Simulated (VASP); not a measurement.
# Mn (Fd-3m) in VASP: notebook, part 3 of 3

VASP 6.6.1. Earlier steps stand in the parts before.

### Step 5. Single point, PBEsol

This run uses another cell than the first one, of 13.39 Å³/atom, 0.920 times its volume.

The input, INCAR:

```
PREC = Accurate
ENCUT = 520
EDIFF = 1E-7
ISMEAR = -1
SIGMA = 0.1
LREAL = False
LASPH = True
NELM = 80
ALGO = Fast
ISIF = 2
LWAVE = False
LCHARG = True
GGA = PS
LELF = True
LVHAR = True
NBANDS = 20
```

The input, KPOINTS:

```
Automatic mesh
0
Gamma
  13 13 13
```

The input, POSCAR:

```
Mn
1.0
    0.0000000000      2.3747996966      2.3747996966
    2.3747996966      0.0000000000      2.3747996966
    2.3747996966      2.3747996966      0.0000000000
Mn
2
Direct
    0.1250000000      0.1250000000      0.1250000000
    0.8750000000      0.8750000000      0.8750000000
```

Potentials or basis: VASP PAW PBE potentials, release 64 (Mn_pv).

Launch:

```
cat potpaw_PBE.64/Mn_pv/POTCAR > POTCAR
mpirun -np 1 vasp_std > vasp.out
```

OUTCAR:

```text
PREC = Accurate
   ENCUT = 520
   EDIFF = 1E-7
   ISMEAR = -1
   LREAL = False
   LASPH = True
   NELM = 80
   ISIF = 2
   GGA = PS

 ion  position               nearest neighbor table
   1  0.125  0.125  0.125-   2 2.06   2 2.06   2 2.06   2 2.06
   2  0.875  0.875  0.875-   1 2.06   1 2.06   1 2.06   1 2.06

  LATTYP: Found a face centered cubic cell.
 ALAT       =     4.7495993932

  Lattice vectors:

 A1 = (   0.0000000000,   2.3747996966,   2.3747996966)
 A2 = (   2.3747996966,   0.0000000000,   2.3747996966)
 A3 = (   2.3747996966,   2.3747996966,   0.0000000000)

Analysis of symmetry for initial positions (statically):
=====================================================================
 Subroutine PRICEL returns:
 Original cell was already a primitive cell.

 Routine SETGRP: Setting up the symmetry group for a
 face centered cubic supercell.

 Subroutine GETGRP returns: Found 48 space group operations
 (whereof 12 operations were pure point group operations)
 out of a pool of 48 trial point group operations.

The static configuration has the point symmetry D_3d.
 The point group associated with its full space group is O_h .

Analysis of symmetry for dynamics (positions and initial velocities):
=====================================================================
 Subroutine PRICEL returns:
 Original cell was already a primitive cell.

 Routine SETGRP: Setting up the symmetry group for a
 face centered cubic supercell.

 Subroutine GETGRP returns: Found 48 space group operations
 (whereof 12 operations were pure point group operations)
 out of a pool of 48 trial point group operations.

The dynamic configuration has the point symmetry D_3d.
 The point group associated with its full space group is O_h .

 Subroutine INISYM returns: Found 48 space group operations
 (whereof 12 operations are pure point group operations),
 and found     1 'primitive' translations

----------------------------------------------------------------------------------------

                                     Primitive cell

  volume of cell :      26.7862

  direct lattice vectors                    reciprocal lattice vectors
     0.000000000  2.374799697  2.374799697    -0.210544073  0.210544073  0.210544073
     2.374799697  0.000000000  2.374799697     0.210544073 -0.210544073  0.210544073
     2.374799697  2.374799697  0.000000000     0.210544073  0.210544073 -0.210544073

  length of vectors
     3.358473939  3.358473939  3.358473939     0.364673031  0.364673031  0.364673031

  position of ions in fractional coordinates (direct lattice)
     0.125000000  0.125000000  0.125000000
     0.875000000  0.875000000  0.875000000

  ion indices of the primitive-cell ions
   primitive index   ion index
                 1           1
                 2           2

----------------------------------------------------------------------------------------

 KPOINTS: Automatic mesh

Automatic generation of k-mesh.
 Grid dimensions read from file:
 generate k-points for:   13   13   13

 Generating k-lattice:

  Cartesian coordinates                     Fractional coordinates (reciprocal lattice)
    -0.016195698  0.016195698  0.016195698     0.076923077  0.000000000  0.000000000
     0.016195698 -0.016195698  0.016195698     0.000000000  0.076923077  0.000000000
     0.016195698  0.016195698 -0.016195698     0.000000000  0.000000000  0.076923077

  Length of vectors
     0.028051772  0.028051772  0.028051772

  Shift w.r.t. Gamma in fractional coordinates (k-lattice)
     0.000000000  0.000000000  0.000000000

 Subroutine IBZKPT returns following result:
 ===========================================

 Found     84 irreducible k-points:

 Following reciprocal coordinates:
            Coordinates               Weight
  0.000000  0.000000  0.000000      1.000000
  0.076923  0.000000  0.000000      8.000000
  0.153846  0.000000  0.000000      8.000000
  0.230769  0.000000  0.000000      8.000000
  0.307692  0.000000  0.000000      8.000000
  0.384615  0.000000  0.000000      8.000000
[... 16 lines left out ...]
  0.384615  0.153846  0.000000     24.000000
  0.461538  0.153846  0.000000     24.000000
 [... further k-points ...]
   k-points           NKPTS =     84   k-points in BZ     NKDIM =     84   number of bands    NBANDS=     20
   number of dos      NEDOS =    301   number of ions     NIONS =      2
   total plane-waves  NPLWV =  21952
   dimension x,y,z NGX =    28 NGY =   28 NGZ =   28
   dimension x,y,z NGXF=    56 NGYF=   56 NGZF=   56
   ions per type =               2
   NGX,Y,Z   is equivalent  to a cutoff of  13.86, 13.86, 13.86 a.u.
   NGXF,Y,Z  is equivalent  to a cutoff of  27.72, 27.72, 27.72 a.u.
 SYSTEM =  unknown system
   PREC   = accura    normal or accurate (medium, high low for compatibility)
   ISTART =      0    job   : 0-new  1-cont  2-samecut
   ICHARG =      2    charge: 1-file 2-atom 10-const
   ISPIN  =      1    spin polarized calculation?
   LNONCOLLINEAR =      F non collinear calculations
   LSORBIT =      F    spin-orbit coupling
   LASPH  =      T    aspherical Exc in radial PAW
   ENCUT  =  520.0 eV  38.22 Ry    6.18 a.u.   6.24  6.24  6.24*2*pi/ulx,y,z
   NELM   =     80;   NELMIN=  2; NELMDL= -5     # of ELM steps
   EDIFF  = 0.1E-06   stopping-criterion for ELM
   LREAL  =      F    real-space projection
   EDIFFG = 0.1E-05   stopping-criterion for IOM
   NSW    =      0    number of steps for IOM
   IBRION =     -1    ionic relax: 0-MD 1-quasi-New 2-CG
   NFREE  =      0    steps in history (QN), initial steepest desc. (CG)
   ISIF   =      2    stress and relaxation
   ISYM   =      2    0-nonsym 1-usesym 2-fastsym
   POTIM  = 0.5000    time-step for ionic-motion
   TEBEG  =    0.0;   TEEND  =   0.0 temperature during run
   PSTRESS=    0.0 pullay stress
   NELECT =      26.0000    total number of electrons
   NUPDOWN=      -1.0000    fix difference up-down
   EMIN   =  10.00;   EMAX   =-10.00  energy-range for DOS
   EFERMI =   0.00;   METHOD = LEGACY
   ISMEAR =    -1;   SIGMA  =   0.10  broadening in eV -4-tet -1-fermi 0-gaus
   EFERMI_NEDOS =   21; number of points for ismear=-14 and -15
   IALGO  =     68    algorithm
   IMIX   =      4    mixing-type and parameters
     AMIX     =   0.40;   BMIX     =  1.00
     AMIX_MAG =   1.60;   BMIX_MAG =  1.00
  volume/ion in A,a.u.               =      13.39        90.38
  Fermi-wavevector in a.u.,A,eV,Ry     =   1.620923  3.063100 35.747815  2.627390
  Thomas-Fermi vector in A             =   2.714783
   LORBIT       =      0    0 simple, 1 ext, 2 COOP (PROOUT), +10 PAW based schemes
   GGA     = PS    functional components
   LHFCALC =     F    Hartree Fock is set to
   AEXX    =    0.0000 exact exchange contribution
   IVDW    =     0    specifies the selected vdW correction
   LEPSILON=     F    determine dielectric tensor
   LRPA    =     F    only Hartree local field effects (RPA)
 non-spin polarized calculation
 RMM-DIIS sequential band-by-band and
  energy-cutoff  :      520.00
  volume of cell :       26.79
 maximum number of plane-waves:       737
 NGX is ok and might be reduce to    28
   NGX = 13   NGY = 13   NGZ = 13

 number of electron      25.9999992 magnetization

 Free energy of the ion-electron system (eV)
  ---------------------------------------------------
  ext. energy  EPLUGINS =         0.00000000
  ---------------------------------------------------
  free energy    TOTEN  =       -16.37075424 eV

  energy without entropy =      -16.30779177  energy(sigma->0) =      -16.33927301

 E-fermi :   7.2946     XC(G=0): -12.5389

 val. band max:        7.2875672283   @ k =  -0.4615   0.4615   0.0000
 cond. band min:       7.3167767103   @ k =  -0.3077   0.3846   0.1538
 fundamental gap:      0.0292094821
 Fermi energy:         7.2945671382

 k-point     1 :       0.0000    0.0000    0.0000
  band No.  band energies     occupation
      1     -40.6196      2.00000
      2     -40.6196      2.00000
      3     -40.6196      2.00000
      4     -39.6211      2.00000
      5     -39.6211      2.00000
      6     -39.6211      2.00000
[... 12 lines left out ...]
     19      22.9134      0.00000
     20      23.2521      0.00000

 k-point     2 :       0.0769    0.0000    0.0000
  band No.  band energies     occupation
      1     -40.6274      2.00000
      2     -40.6274      2.00000
      3     -40.6201      2.00000
      4     -39.6222      2.00000
      5     -39.6131      2.00000
      6     -39.6131      2.00000
[... 498 lines left out ...]
 k-point    24 :       0.4615    0.1538    0.0000
  band No.  band energies     occupation
      1     -40.8137      2.00000
      2     -40.7709      2.00000
      3     -40.4970      2.00000
      4     -39.7605      2.00000
      5     -39.4673      2.00000
      6     -39.4355      2.00000
[... 12 lines left out ...]
     19      17.5565      0.00000
     20      17.6524      0.00000

 [... further k-points ...]
[... 5 lines left out ...]
  --------------------------------------------------------------------------------------
  -------------------------------------------------------------------------------------
  Total        2.8622063      2.8622063      2.8622063      0.0000000      0.0000000      0.0000000
  in kB      171.1987405    171.1987405    171.1987405      0.0000000      0.0000000      0.0000000
  external PRESSURE =     171.1987405 kB  Pullay stress =       0.0000000 kB

 VOLUME and BASIS-vectors are now :
 -----------------------------------------------------------------------------
  energy-cutoff  :      520.00
  volume of cell :       26.79
      direct lattice vectors                 reciprocal lattice vectors
     0.000000000  2.374799697  2.374799697    -0.210544073  0.210544073  0.210544073
     2.374799697  0.000000000  2.374799697     0.210544073 -0.210544073  0.210544073
     2.374799697  2.374799697  0.000000000     0.210544073  0.210544073 -0.210544073

 POSITION                                       TOTAL-FORCE (eV/Angst)
 -----------------------------------------------------------------------------------
      0.59370      0.59370      0.59370         0.000000     -0.000000     -0.000000
      4.15590      4.15590      4.15590        -0.000000      0.000000      0.000000
 -----------------------------------------------------------------------------------
    total drift:                                0.000000     -0.000000     -0.000000

  FREE ENERGIE OF THE ION-ELECTRON SYSTEM (eV)
  ---------------------------------------------------
  free  energy   TOTEN  =       -16.3707542384 eV

  energy  without entropy=      -16.3077917740  energy(sigma->0) =      -16.33927301
```

OSZICAR:

```text
N       E                     dE             d eps       ncg     rms          rms(c)
DAV:   1     0.261706546577E+03    0.26171E+03   -0.16105E+04  3368   0.175E+03
DAV:   2    -0.756994818904E+01   -0.26928E+03   -0.26082E+03  3408   0.456E+02
DAV:   3    -0.176849613655E+02   -0.10115E+02   -0.10020E+02  3520   0.107E+02
DAV:   4    -0.178059907659E+02   -0.12103E+00   -0.12100E+00  3536   0.113E+01
DAV:   5    -0.178087427235E+02   -0.27520E-02   -0.27519E-02  3548   0.171E+00    0.146E+01
RMM:   6    -0.164603107690E+02    0.13484E+01   -0.68255E+00  3535   0.269E+01    0.216E+00
RMM:   7    -0.163865149182E+02    0.73796E-01   -0.31900E-01  3602   0.635E+00    0.186E+00
RMM:   8    -0.163706527908E+02    0.15862E-01   -0.27560E-02  3605   0.189E+00    0.171E-01
RMM:   9    -0.163707286823E+02   -0.75891E-04   -0.40159E-03  3847   0.827E-01    0.586E-02
RMM:  10    -0.163707642698E+02   -0.35587E-04   -0.51283E-04  3759   0.254E-01    0.353E-02
RMM:  11    -0.163707517764E+02    0.12493E-04   -0.12583E-04  3583   0.135E-01    0.397E-03
RMM:  12    -0.163707535665E+02   -0.17901E-05   -0.18456E-05  4090   0.498E-02    0.131E-03
RMM:  13    -0.163707539219E+02   -0.35544E-06   -0.17750E-06  3436   0.130E-02    0.285E-03
RMM:  14    -0.163707542220E+02   -0.30011E-06   -0.62926E-07  3095   0.849E-03    0.252E-04
RMM:  15    -0.163707542384E+02   -0.16425E-07   -0.13409E-07  2042   0.358E-03
   1 F= -.16370754E+02 E0= -.16339273E+02  d E =-.629625E-01
```

Wall time 38 s (1 thread of Intel Xeon Platinum 8488C (Sapphire Rapids), shared host); peak memory 0.17 GiB.

What came out:

| Property | Result |
| --- | --- |
| Free energy | -16.3708 eV |
| Pressure | 17.1 GPa |
| Band gap on the k mesh | none (metal or under the smearing width) |

Levels at points of the mesh, in eV from the Fermi level:
```
           k point  band 9  band 10  band 11  band 12  band 13  band 14  band 15  band 16  band 17  band 18
(0.00, 0.00, 0.00)   -2.56    -1.94    -1.94    -1.94     0.48     0.48     0.48     2.65     2.65    15.62
```

Caveat: so large a pressure means that the cell lies far from this level's equilibrium, or that cutoff or potentials fall short; the potentials were made for another functional, which shifts forces and pressure; the run has no spin polarisation.

### Step 6. Single point, PBEsol

The input, INCAR:

```
SYSTEM = Mn
  ALGO = Normal
  EDIFF = 1E-6
  ENCUT = 520
  GGA = PS
  ISIF = 2
  ISMEAR = -1
  LASPH = .True.
  LCHARG = .True.
  LELF = .True.
  LREAL = .False.
  LVHAR = .True.
  LWAVE = .False.
  NBANDS = 20
  NELM = 80
  PREC = Accurate
  SIGMA = 0.1
```

The input, KPOINTS:

```
k-points
0
Gamma
  13 13 13
  0 0 0
```

The input, POSCAR:

```
Mn
1.0
    0.0000000000      2.4417303927      2.4417303927
    2.4417303927      0.0000000000      2.4417303927
    2.4417303927      2.4417303927      0.0000000000
Mn
2
Direct
    0.1250000000      0.1250000000      0.1250000000
    0.8750000000      0.8750000000      0.8750000000
```

Potentials or basis: VASP PAW PBE potentials, release 64 (Mn_pv).

Launch:

```
cat potpaw_PBE.64/Mn_pv/POTCAR > POTCAR
mpirun -np 1 vasp_std > vasp.out
```

Run time: 28 s. Hardware: 1 thread of Intel Xeon Platinum 8488C (Sapphire Rapids), shared host; peak memory 0.18 GiB.

It converged, with:

```yaml
Free_energy: -16.4918 eV
Pressure: 0.6 GPa
Band_gap_on_the_k_mesh: none (metal or under the smearing width)
```

Levels at points of the mesh, in eV from the Fermi level:
| k point | band 10 | band 11 | band 12 | band 13 | band 14 | band 15 | band 16 | band 17 |
| --- | --- | --- | --- | --- | --- | --- | --- | --- |
| (0.00, 0.00, 0.00) | -1.77 | -1.77 | -1.77 | 0.45 | 0.45 | 0.45 | 2.38 | 2.38 |

Caveat: the PAW data sets were made with another functional, which shifts forces and pressure a little; the run has no spin polarisation.

### Step 7. Overview

| task | cell | k mesh | cutoff (eV) | gap on the mesh (eV) | pressure (GPa) |
| --- | --- | --- | --- | --- | --- |
| single point | Fd-3m, 14.56 Å³/atom | 18 × 18 × 18 | 520 | none | 0.6 |
| single point | Fd-3m, 14.56 Å³/atom | 11 × 11 × 11 | 520 | none | 0.6 |
| relaxation of cell and atoms | relaxed | 11 × 11 × 11 | 600 | none | 0.1 |
| single point | Fd-3m, 13.39 Å³/atom | 13 × 13 × 13 | 520 | none | 17.1 |
| single point | Fd-3m, 14.56 Å³/atom | 13 × 13 × 13 | 520 | none | 0.6 |

Alike in all rows: level PBEsol; potentials or basis VASP PAW PBE potentials, release 64 (Mn_pv); no spin polarisation; smearing fermi-dirac 0.1 eV.

Every run on the cell as given and a fine mesh finds a metal.

Caveats: the run has no spin polarisation; the PAW data sets were made with another functional, which shifts forces and pressure a little (some runs); so large a pressure means that the cell lies far from this level's equilibrium, or that cutoff or potentials fall short (some runs); the potentials were made for another functional, which shifts forces and pressure (some runs).

Absolute energies hang on the potentials; compare differences alone.
